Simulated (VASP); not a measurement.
## InAs (strained wurtzite): a PBE single-point calculation in VASP

INCAR

```
NBANDS = 26
LWAVE = .FALSE.
LCHARG = .FALSE.
ENCUT = 520
NELM = 120
LASPH = .TRUE.
NSW = 0
ISMEAR = -1
GGA = PE
PREC = Accurate
EDIFF = 1E-7
ISIF = 2
LREAL = .FALSE.
SIGMA = 0.02
IBRION = -1
```

KPOINTS

```
KPOINTS created by Atomic Simulation Environment
0
Gamma
12 12 4
0 0 0
```

KPOINTS_OPT

```
special points
7
Reciprocal
0.0000000000 0.0000000000 0.0000000000 1
0.5000000000 0.0000000000 0.0000000000 1
0.3333333333 0.3333333333 0.0000000000 1
0.0000000000 0.0000000000 0.5000000000 1
0.5000000000 0.0000000000 0.5000000000 1
0.3333333333 0.3333333333 0.5000000000 1
0.0000000000 0.0000000000 -0.0143230000 1
```

POSCAR

```
In As
 1.0000000000000000
     4.3120589091025323    0.0000000000288676    0.0000000000000000
    -2.1560294545762662    3.7343525578833732    0.0000000000000000
     0.0000000000000000    0.0000000000000000    7.0083786441999996
 In  As
   2   2
Cartesian
 -0.0000000000166664  2.4895683719318713 -0.0040073581827491
  2.1560294545429328  1.2447841859803694  3.5001819639172513
 -0.0000000000166664  2.4895683719318713  2.6321493497577491
  2.1560294545429328  1.2447841859803694  6.1363386718577502
```

VASP ran with the recommended PBE PAW datasets (36 valence electrons in the cell).

Command

```
mpirun -np 1 vasp_std
```

OSZICAR

```
N       E                     dE             d eps       ncg     rms          rms(c)
DAV:   1     0.299334375008E+03    0.29933E+03   -0.16615E+04  2964   0.154E+03
DAV:   2     0.145585678976E+02   -0.28478E+03   -0.27601E+03  2980   0.370E+02
DAV:   3    -0.147257268978E+02   -0.29284E+02   -0.28906E+02  3772   0.133E+02
DAV:   4    -0.158590211124E+02   -0.11333E+01   -0.11300E+01  3466   0.275E+01
DAV:   5    -0.159051210779E+02   -0.46100E-01   -0.46093E-01  4566   0.530E+00    0.636E+00
DAV:   6    -0.153960046917E+02    0.50912E+00   -0.84208E-01  4072   0.125E+01    0.347E+00
DAV:   7    -0.153565027302E+02    0.39502E-01   -0.43349E-01  4554   0.411E+00    0.904E-01
DAV:   8    -0.153560082233E+02    0.49451E-03   -0.46763E-02  4366   0.250E+00    0.375E-01
DAV:   9    -0.153566137533E+02   -0.60553E-03   -0.38544E-03  4396   0.782E-01    0.177E-01
DAV:  10    -0.153571958648E+02   -0.58211E-03   -0.75424E-04  3754   0.208E-01    0.894E-02
DAV:  11    -0.153573849609E+02   -0.18910E-03   -0.43078E-04  3232   0.206E-01    0.562E-02
DAV:  12    -0.153573796232E+02    0.53377E-05   -0.21039E-05  3852   0.408E-02    0.204E-02
DAV:  13    -0.153573806050E+02   -0.98185E-06   -0.12148E-05  3812   0.201E-02    0.388E-03
DAV:  14    -0.153573813323E+02   -0.72725E-06   -0.23161E-06  3256   0.785E-03    0.716E-03
DAV:  15    -0.153573812937E+02    0.38630E-07   -0.17012E-07  3276   0.255E-03
   1 F= -.15357381E+02 E0= -.15357305E+02  d E =-.152339E-03
       N       E                     dE             ncg
DAV:   1     0.446410000995E+04   -0.39890E+04      364
DAV:   2     0.248026014853E+04   -0.19838E+04      364
DAV:   3     0.226755677284E+04   -0.21270E+03      470
DAV:   4     0.225938853643E+04   -0.81682E+01      412
DAV:   5     0.225904780608E+04   -0.34073E+00      594
DAV:   6     0.225904449358E+04   -0.33125E-02      470
DAV:   7     0.225904436455E+04   -0.12903E-03      566
DAV:   8     0.225904436105E+04   -0.34987E-05      480
DAV:   9     0.225904436090E+04   -0.15257E-06      432
DAV:  10     0.225904436089E+04   -0.99644E-08      242
```

From OUTCAR

```
k-points           NKPTS =     57   k-points in BZ     NKDIM =     57   number of bands    NBANDS=     26

   NELECT =      36.0000    total number of electrons

   dimension x,y,z NGX =    32 NGY =   32 NGZ =   54
   dimension x,y,z NGXF=    64 NGYF=   64 NGZF=  108

  energy-cutoff  :      520.00
  volume of cell :      112.85
      direct lattice vectors                 reciprocal lattice vectors
     4.312058909  0.000000000  0.000000000     0.231907778  0.133892018  0.000000000
    -2.156029455  3.734352558  0.000000000    -0.000000000  0.267784036  0.000000000
     0.000000000  0.000000000  7.008378644     0.000000000  0.000000000  0.142686355

 k-points in reciprocal lattice and weights: KPOINTS created by Atomic Simulation Env
   0.00000000  0.00000000  0.00000000       0.002
   0.08333333  0.00000000  0.00000000       0.010
   0.16666667  0.00000000  0.00000000       0.010
   0.25000000 -0.00000000  0.00000000       0.010
   0.33333333  0.00000000  0.00000000       0.010
   0.41666667 -0.00000000  0.00000000       0.010
   0.50000000 -0.00000000  0.00000000       0.005
   0.08333333  0.08333333  0.00000000       0.010
   ...

 E-fermi :   4.3401

 k-point     1 :       0.0000    0.0000    0.0000
  band No.  band energies     occupation
      1     -10.1703      2.00000
      2     -10.0514      2.00000
      3     -10.0466      2.00000
      4     -10.0466      2.00000
      5     -10.0279      2.00000
      6     -10.0279      2.00000
      7      -9.9457      2.00000
      8      -9.9457      2.00000
      9      -9.9231      2.00000
     10      -9.9231      2.00000
     11      -7.4342      2.00000
     12      -5.9914      2.00000
     13      -1.3384      2.00000
     14       3.2830      2.00000
     15       3.2830      2.00000
     16       4.0831      1.99999
     17       4.2944      1.81500
     18       4.3323      1.19276
     19       4.3323      1.19276
     20       4.9382      0.00000
     21       8.0523      0.00000
     22       8.0523      0.00000
     23       8.4744      0.00000
     24       9.6219      0.00000
     25       9.6219      0.00000
     26      11.4858      0.00000

 k-point     2 :       0.0833    0.0000    0.0000
  band No.  band energies     occupation
      1     -10.1737      2.00000
      2     -10.0560      2.00000
      3     -10.0482      2.00000
      4     -10.0441      2.00000
      5     -10.0249      2.00000
      6     -10.0247      2.00000
      7      -9.9467      2.00000
      8      -9.9456      2.00000
      9      -9.9247      2.00000
     10      -9.9225      2.00000
     11      -7.3722      2.00000
     12      -5.9497      2.00000
     13      -1.3097      2.00000
     14       2.7127      2.00000
     15       3.1633      2.00000
     16       3.1875      2.00000
     17       4.2045      1.99773
     18       4.2571      1.96894
     19       5.1298      0.00000
     20       5.4867      0.00000
     21       7.8946      0.00000
     22       8.1888      0.00000
     23       8.5976      0.00000
     24       9.5257      0.00000
     25       9.8444      0.00000
     26      11.3549      0.00000

 k-point     3 :       0.1667    0.0000    0.0000
  band No.  band energies     occupation
      1     -10.1830      2.00000
      2     -10.0787      2.00000
      3     -10.0423      2.00000
      4     -10.0376      2.00000
      5     -10.0165      2.00000
      6     -10.0162      2.00000
      7      -9.9495      2.00000
      8      -9.9448      2.00000
      9      -9.9290      2.00000
     10      -9.9209      2.00000
     11      -7.1921      2.00000
     12      -5.8339      2.00000
     13      -1.2444      2.00000
     14       1.8110      2.00000
     15       2.1722      2.00000
     16       2.8780      2.00000
     17       3.9565      2.00000
     18       4.0543      2.00000
     19       5.8069      0.00000
     20       6.1484      0.00000
     21       7.8733      0.00000
     22       8.5177      0.00000
     23       8.7142      0.00000
     24       9.6545      0.00000
     25      10.4409      0.00000
     26      10.6246      0.00000

 k-point     4 :       0.2500   -0.0000    0.0000
  band No.  band energies     occupation
      1     -10.1952      2.00000
      2     -10.1088      2.00000
      3     -10.0346      2.00000
      4     -10.0299      2.00000
      5     -10.0049      2.00000
      6     -10.0048      2.00000
      7      -9.9532      2.00000
      8      -9.9421      2.00000
      9      -9.9346      2.00000
     10      -9.9186      2.00000
     11      -6.9123      2.00000
     12      -5.6741      2.00000
     13      -1.2128      2.00000
     14       1.0260      2.00000
     15       1.2728      2.00000
     16       2.5529      2.00000
     17       3.5581      2.00000
     18       3.7951      2.00000
     19       6.1504      0.00000
     20       6.2972      0.00000
     21       8.2643      0.00000
     22       8.6904      0.00000
     23       8.8274      0.00000
     24      10.3031      0.00000
     25      10.4560      0.00000
     26      11.2562      0.00000

 k-point     5 :       0.3333    0.0000    0.0000
  band No.  band energies     occupation
      1     -10.2067      2.00000
      2     -10.1382      2.00000
      3     -10.0277      2.00000
      4     -10.0238      2.00000
      5      -9.9943      2.00000
      6      -9.9931      2.00000
      7      -9.9569      2.00000
      8      -9.9397      2.00000
      9      -9.9373      2.00000
     10      -9.9159      2.00000
     11      -6.5684      2.00000
     12      -5.5288      2.00000
     13      -1.2985      2.00000
     14       0.2520      2.00000
     15       0.8634      2.00000
     16       2.2753      2.00000
     17       3.0784      2.00000
     18       3.5584      2.00000
     19       6.0633      0.00000
     20       6.4158      0.00000
     21       8.2132      0.00000
     22       8.9658      0.00000
     23       9.0059      0.00000
     24      10.7587      0.00000
     25      11.0735      0.00000
     26      11.3998      0.00000

 k-point     6 :       0.4167   -0.0000    0.0000
  band No.  band energies     occupation
      1     -10.2142      2.00000
      2     -10.1596      2.00000
      3     -10.0231      2.00000
      4     -10.0204      2.00000
      5      -9.9869      2.00000
      6      -9.9844      2.00000
      7      -9.9600      2.00000
      8      -9.9430      2.00000
      9      -9.9325      2.00000
     10      -9.9137      2.00000
     11      -6.2314      2.00000
     12      -5.4716      2.00000
     13      -1.4212      2.00000
     14      -0.3914      2.00000
     15       0.8744      2.00000
     16       2.0931      2.00000
     17       2.6400      2.00000
     18       3.3978      2.00000
     19       5.9543      0.00000
     20       6.4383      0.00000
     21       8.0726      0.00000
     22       8.9852      0.00000
     23       9.3994      0.00000
     24      10.5113      0.00000
     25      11.4942      0.00000
     26      12.4121      0.00000

 k-point     7 :       0.5000   -0.0000    0.0000
  band No.  band energies     occupation
      1     -10.2167      2.00000
      2     -10.1676      2.00000
      3     -10.0215      2.00000
      4     -10.0194      2.00000
      5      -9.9844      2.00000
      6      -9.9810      2.00000
      7      -9.9613      2.00000
      8      -9.9440      2.00000
      9      -9.9304      2.00000
     10      -9.9128      2.00000
     11      -6.0637      2.00000
     12      -5.4874      2.00000
     13      -1.4516      2.00000
     14      -0.6618      2.00000
     15       0.9476      2.00000
     16       2.0301      2.00000
     17       2.4423      2.00000
     18       3.3414      2.00000
     19       5.9136      0.00000
     20       6.4331      0.00000
     21       8.0163      0.00000
     22       8.9805      0.00000
     23       9.7981      0.00000
     24      10.0837      0.00000
     25      11.6849      0.00000
     26      12.6725      0.00000

 k-point     8 :       0.0833    0.0833    0.0000
  band No.  band energies     occupation
      1     -10.1800      2.00000
      2     -10.0716      2.00000
      3     -10.0440      2.00000
      4     -10.0396      2.00000
      5     -10.0194      2.00000
      6     -10.0188      2.00000
      7      -9.9483      2.00000
      8      -9.9456      2.00000
      9      -9.9274      2.00000
     10      -9.9216      2.00000
     11      -7.2511      2.00000
     12      -5.8709      2.00000
     13      -1.2623      2.00000
     14       2.0924      2.00000
     15       2.3980      2.00000
     16       2.9552      2.00000
     17       4.0475      2.00000
     18       4.0666      2.00000
     19       5.6996      0.00000
     20       6.0851      0.00000
     21       7.7295      0.00000
     22       8.4170      0.00000
     23       8.7988      0.00000
     24       9.4287      0.00000
     25      10.2782      0.00000
     26      11.0502      0.00000

 ...

  Total        1.6622040      1.6622040      2.2914253      0.0000000      0.0000000      0.0000000
  in kB       23.5981172     23.5981172     32.5310988      0.0000000      0.0000000      0.0000000
  external PRESSURE =      26.5757777 kB  Pullay stress =       0.0000000 kB

 POSITION                                       TOTAL-FORCE (eV/Angst)
 -----------------------------------------------------------------------------------
     -0.00000      2.48957      7.00437         0.000000     -0.000000     -0.003835
      2.15603      1.24478      3.50018        -0.000000      0.000000     -0.003835
     -0.00000      2.48957      2.63215        -0.000000      0.000000      0.003835
      2.15603      1.24478      6.13634         0.000000     -0.000000      0.003835
 -----------------------------------------------------------------------------------
    total drift:                               -0.000000     -0.000000      0.000070

  FREE ENERGIE OF THE ION-ELECTRON SYSTEM (eV)
  ---------------------------------------------------
  free  energy   TOTEN  =       -15.3573812937 eV

  energy  without entropy=      -15.3572289550  energy(sigma->0) =      -15.35730512
```

```yaml
gap_between_bands_v_and_c: 0.00 eV
least_direct_gap: 0.00 eV
pressure: 2.7 GPa
```

Band v is the last that the valence electrons fill when counted band by band, and c is the next.

The run took about 2.2 min on one core of a shared host (Intel Xeon Platinum 8488C) and held 0.39 GiB at most.
